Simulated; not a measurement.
**NaLi₂: from a trial structure to a relaxed crystal**

Level of theory: DFT PBE, scalar-relativistic, plane waves, PAW. Cutoff 420 eV, Γ-centred k mesh, Gaussian smearing, no spin polarisation in the final step.

NaLi₂ was placed on the cubic Laves (C15) structure type (Fd-3m, No. 227), with Na in place of Mg, Li in place of Cu, at a guessed volume.

```
CELL_PARAMETERS angstrom
0.00000 3.56590 3.56590
3.56590 0.00000 3.56590
3.56590 3.56590 0.00000
ATOMIC_POSITIONS crystal
Na 0.00000 0.00000 0.00000
Na 0.25000 0.25000 0.25000
Li 0.62500 0.62500 0.62500
Li 0.12500 0.62500 0.62500
Li 0.62500 0.62500 0.12500
Li 0.62500 0.12500 0.62500
```

Steps on the 4×4×4 mesh (6 atoms). 8 of 8 steps are shown, and the free energy counts from the last. Trial steps that were taken back and renewals of the plane-wave basis can be among the rows.

| step | ΔF (meV/atom) | V (Å³/atom) | P (GPa) |
| --- | --- | --- | --- |
| 1 | 367.7 | 15.11 | 16.07 |
| 2 | 188.5 | 17.43 | 9.28 |
| 3 | 79.6 | 19.98 | 4.78 |
| 4 | 26.5 | 22.76 | 1.55 |
| 5 | 18.5 | 24.39 | 0.05 |
| 6 | 4.8 | 24.39 | 0.98 |
| 7 | 0.0 | 25.55 | 0.37 |
| 8 | 0.0 | 25.55 | 0.37 |

A final relaxation ran on a 8×8×8 mesh. The relaxed crystal, Fd-3m (No. 227):

```cif
data_structure
_symmetry_space_group_name_H-M 'Fd-3m:1'
_symmetry_Int_Tables_number 227
_cell_length_a 8.5803
_cell_length_b 8.5803
_cell_length_c 8.5803
_cell_angle_alpha 90.000
_cell_angle_beta 90.000
_cell_angle_gamma 90.000
_cell_volume 631.69
loop_
_atom_site_label
_atom_site_type_symbol
_atom_site_symmetry_multiplicity
_atom_site_Wyckoff_symbol
_atom_site_fract_x
_atom_site_fract_y
_atom_site_fract_z
_atom_site_occupancy
Na1 Na 8 b 0.00000 0.00000 0.50000 1
Li1 Li 16 c 0.12500 0.12500 0.12500 1
```

```yaml
Volume_per_atom: 26.32 Å³
Density: 0.78 g/cm³
Energy_over_the_elements: 0.04 eV/atom
Gap_on_the_8×8×8_mesh: 0 eV (a metal)
```

Formation energies are uncorrected and refer to the elements' standard structures at the same level.

The final run used a 8×8×8 mesh on its 6-atom cell and 0.10 eV smearing. For metals, differences of a few meV/atom aren't resolved.

A later test with randomly moved atoms came back to it.

Cost: 5 runs of about 1.2 core-minutes in all, on Intel Xeon 6975P-C (Granite Rapids) (shared hosts).